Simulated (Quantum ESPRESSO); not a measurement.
# stanene, 1 layer: a series in biaxial strain, part 3 of 8

Wanted: a table for stanene, 1 layer against biaxial strain, and what can be fitted to it.

Quantum ESPRESSO 7.5; plane-wave DFT, PBE, GBRV ultrasoft pseudopotentials.

So far. Step 3 (Relaxation with pw.x, -4 %): The relaxation lowers the energy by 26 meV an atom. Step 4 (Self-consistent run, -4 %): By band count these two levels touch or overlap: there is no gap, and they are no band edges.

## 5. Electrostatic potential, -4 %

plot_num = 11 writes the bare and Hartree potential, from which vacuum levels or, in a crystal, the mean potential are read.

m0.pot.in reads:

```
&inputpp
  prefix = 'm0.scf'
  outdir = './out'
  filplot = 'm0.pot.dat'
  plot_num = 11
/
```

The run is started by

```
> OMP_NUM_THREADS=1 mpirun -n 4 pp.x -in m0.pot.in > m0.pot.out
```

What it wrote:

```text
[banner, memory and clock lines left out]
Program POST-PROC v.7.5 starts

          URL

     ./out/m0.scf.save/

     IMPORTANT: XC functional enforced from input :
     Exchange-correlation= PBE
                           (   1   4   3   4   0   0   0)
     Any further DFT definition will be discarded
     Please, verify this is what you really want

     negative rho (up, down):  4.846E-05 0.000E+00

     Calling punch_plot, plot_num =  11
     Writing data to file  m0.pot.dat
     Message from routine chdens:
     namelist plot not found or invalid, exiting
```

The job ended after 0.89 s (4 MPI ranks of Arm Neoverse V1, shared host; peak memory 0.1 GiB).

Numbers from this step:

| Quantity | Value |
| --- | --- |
| work function of the upper face | 4.081 eV |
| slope of the potential above | 1.51e-4 eV/Å |
| upper vacuum line continued to the top atoms, over the Fermi level | 4.080 eV |
| work function of the lower face | 4.081 eV |
| slope of the potential below | -1.10e-4 eV/Å |
| lower vacuum line continued to the bottom atoms, over the Fermi level | 4.081 eV |

Electrostatic potential energy of an electron; zero at the Fermi level. The potential energy, planar mean by z:

z (Å), potential energy, planar mean (eV) and a bar from the least value:
```
      0.0        4.1 ##############################
      0.5        4.1 ##############################
      1.0        4.1 ##############################
      1.5        4.1 ##############################
      2.0        4.1 ##############################
      2.5        4.1 ##############################
      3.0        4.1 ##############################
      3.5        4.1 ##############################
      4.0        4.1 ##############################
      4.5        4.1 ##############################
      5.0        4.0 ##############################
      5.5        3.8 #############################
      6.0        3.1 ############################
      6.5        0.6 #######################
      7.0       -5.5 ##########
      7.5       -9.5 ##
      8.0      -10.3 
      8.5       -8.8 ###
      9.0       -3.6 ##############
      9.5        1.8 #########################
     10.0        3.4 #############################
     10.5        3.9 ##############################
     11.0        4.0 ##############################
     11.5        4.1 ##############################
     12.0        4.1 ##############################
     12.5        4.1 ##############################
     13.0        4.1 ##############################
     13.5        4.1 ##############################
     14.0        4.1 ##############################
     14.5        4.1 ##############################
     15.0        4.1 ##############################
     15.5        4.1 ##############################
```

## 6. Bands along a path, -4 %

Bands along a path place the edges.

m0.bands.in reads:

```
&control
  prefix = 'm0.bands'
  outdir = './out'
  pseudo_dir = './pseudo'
  calculation = 'bands'
/
&system
  ibrav = 0
  nat = 2
  ntyp = 1
  ecutwfc = 40
  ecutrho = 200
  occupations = 'smearing'
  smearing = 'fd'
  degauss = 0.002
  nbnd = 20
/
&electrons
  conv_thr = 1e-07
  mixing_beta = 0.4
  electron_maxstep = 120
  mixing_mode = 'plain'
/
ATOMIC_SPECIES
  Sn  118.7100  sn_pbe_v1.4.uspp.F.UPF
CELL_PARAMETERS angstrom
  4.41292567392000 0.00000000000000 0.00000000000000
  -2.20646283744000 3.82170573888000 0.00000000000000
  0.00000000000000 0.00000000000000 15.85000000000000
ATOMIC_POSITIONS crystal
  Sn  0.666666666700 0.333333333300 0.466181235300
  Sn  0.333333333300 0.666666666700 0.533818764700
K_POINTS crystal_b
4
  0.0000000000 0.0000000000 0.0000000000 12
  0.5000000000 0.0000000000 0.0000000000 12
  0.3333333333 0.3333333333 0.0000000000 12
  0.0000000000 0.0000000000 0.0000000000 1
```

The run is started by

```
> cp -r out/m0.scf.save out/m0.bands.save
> cp out/m0.scf.xml out/m0.bands.xml
> OMP_NUM_THREADS=1 mpirun -n 4 pw.x -nk 4 -in m0.bands.in > m0.bands.out
```

What it wrote:

```text
[banner, memory and clock lines left out]
Program PWSCF v.7.5 starts

          URL

     Atomic positions and unit cell read from directory:
     ./out/m0.bands.save/

     Message from routine setup:
     using ibrav=0 with symmetry is DISCOURAGED, use correct ibrav instead

     G-vector sticks info

     bravais-lattice index     =            0
     lattice parameter (alat)  =       8.3392  a.u.
     unit-cell volume          =    1803.8886 (a.u.)^3
     number of atoms/cell      =            2
     number of atomic types    =            1
     number of electrons       =        28.00
     number of Kohn-Sham states=           20
     kinetic-energy cutoff     =      40.0000  Ry
     charge density cutoff     =     200.0000  Ry
     Exchange-correlation=  SLA  PW   PBX  PBC
                           (   1   4   3   4   0   0   0)

     celldm(1)=   8.339221  celldm(2)=   0.000000  celldm(3)=   0.000000
     celldm(4)=   0.000000  celldm(5)=   0.000000  celldm(6)=   0.000000

     crystal axes: (cart. coord. in units of alat)
               a(1) = (   1.000000   0.000000   0.000000 )
               a(2) = (  -0.500000   0.866025   0.000000 )
               a(3) = (   0.000000   0.000000   3.591721 )

     reciprocal axes: (cart. coord. in units 2 pi/alat)
               b(1) = (  1.000000  0.577350 -0.000000 )
               b(2) = (  0.000000  1.154701  0.000000 )
               b(3) = (  0.000000 -0.000000  0.278418 )

     PseudoPot. # 1 for Sn read from file:
     ./pseudo/sn_pbe_v1.4.uspp.F.UPF
     Pseudo is Ultrasoft + core correction, Zval = 14.0
     Generated by new atomic code, or converted to UPF format
     Using radial grid of  891 points,  6 beta functions with:
                l(1) =   0
                l(2) =   0
                l(3) =   1
                l(4) =   1
                l(5) =   2
                l(6) =   2
     Q(r) pseudized with  8 coefficients,  rinner =    1.350   1.350   1.350
                                                       1.350   1.350

     atomic species   valence    mass     pseudopotential
     Sn               14.00   118.71000     Sn( 1.00)

     12 Sym. Ops., with inversion, found

   Cartesian axes

     site n.     atom                  positions (alat units)
         1        Sn     tau(   1) = (   0.5000000   0.2886751   1.6743932  )
         2        Sn     tau(   2) = (  -0.0000000   0.5773503   1.9173283  )

     number of k points=    37  Fermi-Dirac smearing, width (Ry)=  0.0020
                       cart. coord. in units 2pi/alat
        k(    1) = (   0.0000000   0.0000000   0.0000000), wk =   0.0540541
        k(    2) = (   0.0416667   0.0240563   0.0000000), wk =   0.0540541
        k(    3) = (   0.0833333   0.0481125   0.0000000), wk =   0.0540541
        k(    4) = (   0.1250000   0.0721688   0.0000000), wk =   0.0540541
        k(    5) = (   0.1666667   0.0962250   0.0000000), wk =   0.0540541
        k(    6) = (   0.2083333   0.1202813   0.0000000), wk =   0.0540541
        k(    7) = (   0.2500000   0.1443376   0.0000000), wk =   0.0540541
        k(    8) = (   0.2916667   0.1683938   0.0000000), wk =   0.0540541
        k(    9) = (   0.3333333   0.1924501   0.0000000), wk =   0.0540541
        k(   10) = (   0.3750000   0.2165064   0.0000000), wk =   0.0540541
        k(   11) = (   0.4166667   0.2405626   0.0000000), wk =   0.0540541
        k(   12) = (   0.4583333   0.2646189   0.0000000), wk =   0.0540541
        k(   13) = (   0.5000000   0.2886751   0.0000000), wk =   0.0540541
        k(   14) = (   0.4861111   0.3127314   0.0000000), wk =   0.0540541
        k(   15) = (   0.4722222   0.3367877   0.0000000), wk =   0.0540541
        k(   16) = (   0.4583333   0.3608439   0.0000000), wk =   0.0540541
        k(   17) = (   0.4444444   0.3849002   0.0000000), wk =   0.0540541
        k(   18) = (   0.4305556   0.4089564   0.0000000), wk =   0.0540541
        k(   19) = (   0.4166667   0.4330127   0.0000000), wk =   0.0540541
        k(   20) = (   0.4027778   0.4570690   0.0000000), wk =   0.0540541
        k(   21) = (   0.3888889   0.4811252   0.0000000), wk =   0.0540541
        k(   22) = (   0.3750000   0.5051815   0.0000000), wk =   0.0540541
        k(   23) = (   0.3611111   0.5292377   0.0000000), wk =   0.0540541
        k(   24) = (   0.3472222   0.5532940   0.0000000), wk =   0.0540541
        k(   25) = (   0.3333333   0.5773503   0.0000000), wk =   0.0540541
        k(   26) = (   0.3055556   0.5292377   0.0000000), wk =   0.0540541
        k(   27) = (   0.2777778   0.4811252   0.0000000), wk =   0.0540541
        k(   28) = (   0.2500000   0.4330127   0.0000000), wk =   0.0540541
        k(   29) = (   0.2222222   0.3849002   0.0000000), wk =   0.0540541
        k(   30) = (   0.1944444   0.3367877   0.0000000), wk =   0.0540541
        k(   31) = (   0.1666667   0.2886751   0.0000000), wk =   0.0540541
        k(   32) = (   0.1388889   0.2405626   0.0000000), wk =   0.0540541
        k(   33) = (   0.1111111   0.1924501   0.0000000), wk =   0.0540541
        k(   34) = (   0.0833333   0.1443376   0.0000000), wk =   0.0540541
        k(   35) = (   0.0555556   0.0962250   0.0000000), wk =   0.0540541
        k(   36) = (   0.0277778   0.0481125   0.0000000), wk =   0.0540541
        k(   37) = (   0.0000000   0.0000000   0.0000000), wk =   0.0540541

     Dense  grid:    86169 G-vectors     FFT dimensions: (  40,  40, 135)

     Smooth grid:    61681 G-vectors     FFT dimensions: (  36,  36, 125)

     The potential is recalculated from file :
     ./out/m0.bands.save/charge-density

     negative rho (up, down):  4.846E-05 0.000E+00
     Starting wfcs are   18 randomized atomic wfcs +    2 random wfcs

     Band Structure Calculation
     Davidson diagonalization with overlap

     ethr =  3.57E-10,  avg # of iterations = 59.7

     End of band structure calculation

          k = 0.0000 0.0000 0.0000 (  7819 PWs)   bands (ev):

   -22.5448 -22.5448 -22.3969 -22.3969 -22.3466 -22.2949 -22.1007 -22.1007
   -22.0236 -22.0236 -10.7685  -4.6741  -0.8535  -0.8535   0.3101   0.3104
     2.5235   2.5235   2.8964   2.9022

          k = 0.0417 0.0241 0.0000 (  7791 PWs)   bands (ev):

   -22.5449 -22.5445 -22.3968 -22.3955 -22.3453 -22.2949 -22.1029 -22.1024
   -22.0236 -22.0222 -10.7513  -4.6764  -1.1163  -0.8959   0.3167   0.5603
     2.4768   2.5864   2.9147   2.9232

          k = 0.0833 0.0481 0.0000 (  7759 PWs)   bands (ev):

   -22.5453 -22.5434 -22.3968 -22.3915 -22.3412 -22.2950 -22.1093 -22.1074
   -22.0241 -22.0185 -10.6996  -4.6884  -1.6057  -1.0124   0.3342   0.9803
     2.4050   2.7625   2.9666   2.9826

          k = 0.1250 0.0722 0.0000 (  7743 PWs)   bands (ev):

[...]
k = 0.2083 0.1203 0.0000 (  7735 PWs)   bands (ev):

   -22.5465 -22.5336 -22.4016 -22.3665 -22.3211 -22.2896 -22.1429 -22.1320
   -22.0327 -22.0027 -10.3424  -5.0149  -2.8061  -1.5665   0.3272   1.1397
     2.8734   3.2910   3.5423   3.6330

          k = 0.2500 0.1443 0.0000 (  7695 PWs)   bands (ev):

   -22.5465 -22.5273 -22.4048 -22.3552 -22.3222 -22.2780 -22.1564 -22.1401
   -22.0393 -21.9977 -10.1592  -5.3166  -2.9401  -1.7540   0.2177   1.0565
     2.8975   3.4748   3.7707   3.9087

          k = 0.2917 0.1684 0.0000 (  7680 PWs)   bands (ev):

   -22.5463 -22.5195 -22.4086 -22.3433 -22.3284 -22.2618 -22.1703 -22.1469
   -22.0478 -21.9935  -9.9472  -5.6999  -2.9449  -1.9233   0.0350   1.0148
     2.8609   3.6899   3.9730   4.1211

          k = 0.3333 0.1925 0.0000 (  7690 PWs)   bands (ev):

   -22.5459 -22.5102 -22.4129 -22.3372 -22.3311 -22.2436 -22.1840 -22.1521
   -22.0580 -21.9899  -9.7112  -6.1191  -2.8637  -2.0682  -0.1900   0.9883
     2.8421   3.9260   4.1980   4.2605

          k = 0.3750 0.2165 0.0000 (  7694 PWs)   bands (ev):

   -22.5454 -22.5000 -22.4176 -22.3467 -22.3193 -22.2253 -22.1970 -22.1558
   -22.0693 -21.9871  -9.4597  -6.5344  -2.7349  -2.1845  -0.4258   0.9575
     2.8796   4.1575   4.3387   4.4499

          k = 0.4167 0.2406 0.0000 (  7686 PWs)   bands (ev):

   -22.5450 -22.4898 -22.4229 -22.3553 -22.3087 -22.2088 -22.2084 -22.1583
   -22.0806 -21.9851  -9.2115  -6.9092  -2.5927  -2.2693  -0.6429   0.9232
     2.9691   4.3023   4.3767   4.7163

          k = 0.4583 0.2646 0.0000 (  7672 PWs)   bands (ev):

   -22.5447 -22.4814 -22.4278 -22.3612 -22.3009 -22.2168 -22.1964 -22.1596
   -22.0896 -21.9839  -9.0073  -7.1924  -2.4760  -2.3209  -0.8043   0.8963
     3.0710   4.2841   4.3923   4.9673

          k = 0.5000 0.2887 0.0000 (  7682 PWs)   bands (ev):

   -22.5445 -22.4778 -22.4301 -22.3633 -22.2979 -22.2199 -22.1917 -22.1600
   -22.0932 -21.9835  -8.9221  -7.3045  -2.4294  -2.3382  -0.8659   0.8862
     3.1189   4.2440   4.3964   5.0814

          k = 0.4861 0.3127 0.0000 (  7684 PWs)   bands (ev):

   -22.5448 -22.4777 -22.4303 -22.3621 -22.2976 -22.2205 -22.1912 -22.1603
   -22.0947 -21.9827  -8.9159  -7.3071  -2.5149  -2.2826  -0.8670   0.9402
     3.1129   4.2497   4.3281   5.1367

          k = 0.4722 0.3368 0.0000 (  7684 PWs)   bands (ev):

   -22.5457 -22.4773 -22.4310 -22.3588 -22.2965 -22.2222 -22.1899 -22.1612
   -22.0987 -21.9805  -8.8971  -7.3153  -2.6641  -2.2161  -0.8706   1.0952
     3.0922   4.1800   4.2668   5.2505

          k = 0.4583 0.3608 0.0000 (  7680 PWs)   bands (ev):

   -22.5470 -22.4766 -22.4321 -22.3534 -22.2949 -22.2248 -22.1880 -22.1628
   -22.1049 -21.9774  -8.8658  -7.3299  -2.8418  -2.1568  -0.8775   1.3344
     3.0488   4.0254   4.2953   5.3660

          k = 0.4444 0.3849 0.0000 (  7692 PWs)   bands (ev):

   -22.5485 -22.4757 -22.4337 -22.3461 -22.2926 -22.2279 -22.1857 -22.1653
   -22.1125 -21.9737  -8.8220  -7.3523  -3.0343  -2.0985  -0.8890   1.6385
     2.9731   3.9049   4.3352   5.4196

          k = 0.4306 0.4090 0.0000 (  7702 PWs)   bands (ev):

   -22.5502 -22.4746 -22.4356 -22.3373 -22.2898 -22.2313 -22.1832 -22.1690
   -22.1208 -21.9698  -8.7657  -7.3843  -3.2288  -2.0368  -0.9069   1.9905
     2.8633   3.8358   4.3867   5.4715

          k = 0.4167 0.4330 0.0000 (  7716 PWs)   bands (ev):

   -22.5518 -22.4731 -22.4378 -22.3273 -22.2866 -22.2348 -22.1806 -22.1742
   -22.1291 -21.9661  -8.6970  -7.4281  -3.4143  -1.9689  -0.9336   2.3762
     2.7308   3.8157   4.4502   5.5345

          k = 0.4028 0.4571 0.0000 (  7708 PWs)   bands (ev):

   -22.5533 -22.4714 -22.4404 -22.3163 -22.2829 -22.2383 -22.1813 -22.1780
   -22.1366 -21.9627  -8.6158  -7.4860  -3.5820  -1.8932  -0.9715   2.5937
     2.7829   3.8328   4.5266   5.6072

          k = 0.3889 0.4811 0.0000 (  7686 PWs)   bands (ev):

   -22.5545 -22.4694 -22.4432 -22.3050 -22.2790 -22.2414 -22.1902 -22.1753
   -22.1431 -21.9599  -8.5223  -7.5598  -3.7252  -1.8092  -1.0229   2.4673
     3.1962   3.8760   4.6179   5.6798

          k = 0.3750 0.5052 0.0000 (  7680 PWs)   bands (ev):

   -22.5554 -22.4669 -22.4463 -22.2942 -22.2750 -22.2436 -22.2008 -22.1724
   -22.1486 -21.9576  -8.4166  -7.6510  -3.8391  -1.7164  -1.0898   2.3623
     3.5938   3.9371   4.7304   5.5886

          k = 0.3611 0.5292 0.0000 (  7692 PWs)   bands (ev):

   -22.5561 -22.4641 -22.4497 -22.2850 -22.2711 -22.2438 -22.2122 -22.1694
   -22.1534 -21.9560  -8.2986  -7.7599  -3.9208  -1.6151  -1.1732   2.2849
     3.9318   4.0096   4.8792   5.3856

          k = 0.3472 0.5533 0.0000 (  7694 PWs)   bands (ev):

   -22.5565 -22.4608 -22.4533 -22.2792 -22.2678 -22.2406 -22.2236 -22.1660
   -22.1579 -21.9550  -8.1686  -7.8857  -3.9693  -1.5054  -1.2730   2.2383
     4.0862   4.1355   5.0817   5.2406

          k = 0.3333 0.5774 0.0000 (  7704 PWs)   bands (ev):

   -22.5566 -22.4571 -22.4571 -22.2775 -22.2663 -22.2335 -22.2335 -22.1622
   -22.1622 -21.9547  -8.0267  -8.0267  -3.9852  -1.3877  -1.3877   2.2230
     4.1562   4.1562   5.1828   5.3054

          k = 0.3056 0.5292 0.0000 (  7694 PWs)   bands (ev):

   -22.5562 -22.4655 -22.4483 -22.2810 -22.2760 -22.2410 -22.2147 -22.1702
   -22.1519 -21.9559  -8.3435  -7.7082  -3.9262  -1.6518  -1.1310   2.2797
     3.8615   4.1899   5.0731   5.1774

          k = 0.2778 0.4811 0.0000 (  7694 PWs)   bands (ev):

   -22.5553 -22.4750 -22.4380 -22.2966 -22.2869 -22.2387 -22.1984 -22.1765
   -22.1366 -21.9592  -8.6867  -7.3455  -3.7635  -1.9404  -0.8520   2.4314
     3.4571   3.9779   4.8590   5.0947

          k = 0.2500 0.4330 0.0000 (  7708 PWs)   bands (ev):

   -22.5541 -22.4854 -22.4270 -22.3169 -22.2924 -22.2401 -22.1869 -22.1782
   -22.1168 -21.9643  -9.0343  -6.9429  -3.5181  -2.2275  -0.5615   2.6355
     3.0687   3.6730   4.4842   4.7967

          k = 0.2222 0.3849 0.0000 (  7698 PWs)   bands (ev):

   -22.5528 -22.4965 -22.4164 -22.3343 -22.2964 -22.2489 -22.1781 -22.1735
   -22.0954 -21.9706  -9.3696  -6.5080  -3.2090  -2.4890  -0.2756   2.7293
     2.7827   3.4693   4.1440   4.4165

          k = 0.1944 0.3368 0.0000 (  7689 PWs)   bands (ev):

   -22.5515 -22.5078 -22.4076 -22.3484 -22.2985 -22.2635 -22.1698 -22.1644
   -22.0753 -21.9778  -9.6809  -6.0542  -2.8530  -2.7008  -0.0170   2.4558
     2.6789   3.5525   3.8537   4.0835

          k = 0.1667 0.2887 0.0000 (  7689 PWs)   bands (ev):

   -22.5501 -22.5184 -22.4014 -22.3597 -22.2987 -22.2809 -22.1603 -22.1532
   -22.0579 -21.9856  -9.9603  -5.6067  -2.8316  -2.4672   0.1871   2.2626
     2.4285   3.6121   3.6598   3.9159

          k = 0.1389 0.2406 0.0000 (  7709 PWs)   bands (ev):

   -22.5488 -22.5275 -22.3979 -22.3688 -22.2990 -22.2977 -22.1491 -22.1413
   -22.0440 -21.9938 -10.2025  -5.2097  -2.8350  -2.0708   0.3147   2.1550
     2.1592   3.4105   3.4641   3.9916

          k = 0.1111 0.1925 0.0000 (  7735 PWs)   bands (ev):

   -22.5475 -22.5347 -22.3964 -22.3766 -22.3158 -22.2965 -22.1365 -22.1295
   -22.0340 -22.0020 -10.4040  -4.9198  -2.6561  -1.6879   0.3659   1.8715
     2.1443   3.2415   3.2607   3.8026

          k = 0.0833 0.1443 0.0000 (  7737 PWs)   bands (ev):

   -22.5464 -22.5397 -22.3962 -22.3838 -22.3296 -22.2955 -22.1236 -22.1186
   -22.0277 -22.0098 -10.5626  -4.7605  -2.2779  -1.3474   0.3644   1.5477
     2.2067   3.0944   3.1040   3.3518

          k = 0.0556 0.0962 0.0000 (  7747 PWs)   bands (ev):

   -22.5456 -22.5428 -22.3964 -22.3903 -22.3393 -22.2951 -22.1120 -22.1094
   -22.0247 -22.0167 -10.6767  -4.6962  -1.7533  -1.0802   0.3410   1.1301
     2.3267   2.8773   2.9994   3.0028

          k = 0.0278 0.0481 0.0000 (  7783 PWs)   bands (ev):

   -22.5450 -22.5444 -22.3967 -22.3951 -22.3448 -22.2949 -22.1037 -22.1030
   -22.0237 -22.0217 -10.7455  -4.6774  -1.1851  -0.9111   0.3188   0.6259
     2.4599   2.6105   2.9210   2.9295

          k = 0.0000 0.0000 0.0000 (  7819 PWs)   bands (ev):

   -22.5448 -22.5448 -22.3969 -22.3969 -22.3466 -22.2949 -22.1007 -22.1007
   -22.0236 -22.0236 -10.7685  -4.6741  -0.8535  -0.8535   0.3101   0.3104
     2.5235   2.5235   2.8964   2.9022

     XML data file, pseudopotentials, collected wavefunctions

                                        0.00s GPU  (     493 calls)
```

Elapsed: 30 s, on 4 MPI ranks; peak memory 0.35 GiB; 2 min of CPU time.

This step gave:

```
valence top, on the run's zero : -0.8535 eV
```

Band numbers count within the set of bands kept for display. The electronic bands at the labelled points (eV, zero at the Fermi level; # counts the bands kept):

| point | #1 | #2 | #3 | #4 | #5 | #6 | #7 | #8 |
| --- | --- | --- | --- | --- | --- | --- | --- | --- |
| Γ | -9.66 | -3.56 | 0.26 | 0.26 | 1.42 | 1.42 | 3.63 | 3.63 |
| halfway | -9.05 | -4.21 | -1.83 | -0.64 | 1.33 | 2.17 | 4.01 | 4.58 |
| M | -7.81 | -6.20 | -1.32 | -1.23 | 0.24 | 2.00 | 4.23 | 5.35 |
| halfway | -7.59 | -6.32 | -2.30 | -0.86 | 0.18 | 3.49 | 3.84 | 4.93 |
| K | -6.92 | -6.92 | -2.88 | -0.28 | -0.28 | 3.33 | 5.27 | 5.27 |
| halfway | -8.85 | -4.50 | -1.72 | -1.36 | 1.30 | 3.37 | 3.54 | 4.72 |
| Γ | -9.66 | -3.56 | 0.26 | 0.26 | 1.42 | 1.42 | 3.63 | 3.63 |

The electronic bands as a text plot (rows in eV, shown from -8.0 to 4.0 only):

```
    3.8 |****************         ****      **********      *****
    3.3 |                         **  ******        **********
    2.8 |                        *                      ****
    2.3 |   ***************   ***                           **
    1.8 | **               ***                                **
    1.3 |*************                            ***************
    0.8 |             ***                     ****
    0.3 |****            **************     **              *****
   -0.2 | ** *****                     *****              **  **
   -0.7 |   ***   ******         *******  ****        ****  **
   -1.2 |      **       *********             ****  **    **
   -1.7 |        ********      ***                ********
   -2.2 |                         ***         ****
   -2.7 |                            *********
   -3.2 |
   -3.7 |*********                                      *********
   -4.2 |         **                                  **
   -4.7 |           **                            ****
   -5.2 |             ***                       **
   -5.7 |                **                   **
   -6.2 |                  ***********      **
   -6.7 |                             ******
   -7.2 |                            **** **
   -7.7 |                  **********       ****
         Γ                   M           K                      Γ
```

By band count these two levels touch or overlap: there is no gap, and they are no band edges.

(Part 3 of 8 ends here.)

[Logs are printed without paths, hosts, clocks, repeated set-up lines and the standing remarks that a program may print on its own settings, such as how far it seeks lower states.]

[Hosts, paths, dates, database ids (printed as entryN), source tags and the programs' standing remarks are cut or masked in the printed files.]

[Maps of the electrostatic potential energy from the unnamed code leave out the sawtooth potential of an applied field or a dipole correction, so their vacuum need not be flat; planar profiles and work functions include it.]
